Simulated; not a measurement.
One element of this relaxed crystal is hidden as X:

```
cell (Å)
  -1.943 1.943 3.964
  1.943 -1.943 3.964
  1.943 1.943 -3.964
  V 0.0000 0.0000 0.0000
  X 0.5000 0.5000 0.0000
  X 0.7500 0.2500 0.5000
  X 0.2500 0.7500 0.5000
```

All-electron LAPW under PBE, scalar-relativistic and spin-polarised, finds it within 0.03 GPa of zero pressure, with a formation energy of -0.46 eV/atom from the elements, no gap, a moment of 0.6 μB a cell. The structure needn't be the ground state.

**Question.** Which element is X?

**Answer.** Pt, which makes the crystal VPt₃. Other candidates weren't computed, and some may come near.

Timing: of two timed runs behind this (inputs of 4 atoms), the shorter needed 47 s of wall time and the longer 9.9 min, on 2 threads of Arm Neoverse V2. The hosts were shared, and the program was a development build.
